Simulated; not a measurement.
# Calculated Ga-71 nuclear quadrupole resonance for GaAsO₄

Cell: a refined structure from the COD, ions relaxed with PBE at fixed cell.

Space group P3_121 (No. 152); a = 4.9940, c = 11.3871 Å, γ = 120.00°.

| site | Wyckoff | site symmetry | x | y | z |
| --- | --- | --- | --- | --- | --- |
| Ga | 3a | .2. | 0.4468 | 0.0000 | 0.3333 |
| As | 3b | .2. | 0.4455 | 0.0000 | 0.8333 |
| O7 | 6c | 1 | 0.3919 | 0.3227 | 0.3805 |
| O13 | 6c | 1 | 0.3905 | 0.2997 | 0.8696 |

One atom of each set is listed.

Method: Kohn–Sham DFT, r2SCAN, plane waves and PAW, scalar-relativistic, 500 eV cutoff, Γ-centred 5×5×2 k-points, Fermi–Dirac smearing 0.02 eV.

Ga-71: I = 3/2, Q = 107.0 mb (year-2017 value). Static lattice, zero field.

Problem. Predict the zero-field Ga-71 lines of each site.

Solution. For I = 3/2 there is one line, ν = (|C_Q|/2)(1 + η²/3)^½.

```tsv
site	atoms	V_zz (10²¹ V/m²)	C_Q (MHz)	η	line frequencies (MHz)
Ga	3	-1.94	-5.01	0.46	2.59
```

Problem. And for Ga-69 (I = 3/2, Q = 171.0 mb) on Ga?

Solution. C_Q scales with Q to -8.00 MHz, with lines at 4.14 MHz.

The largest force is 0.6 eV/Å, so the atoms aren't at the calculated equilibrium and relaxing them would move these values.

Hardware: 1 thread of Intel Xeon Platinum 8375C CPU @ 2.90GHz (Ice Lake) (x86_64; 90 cores open to the job, memory cap 2.5 GiB, no GPU), a shared host with a load of 0.8 a core. Wall time 70 s, CPU time 70 s, peak memory 1.1 GiB.
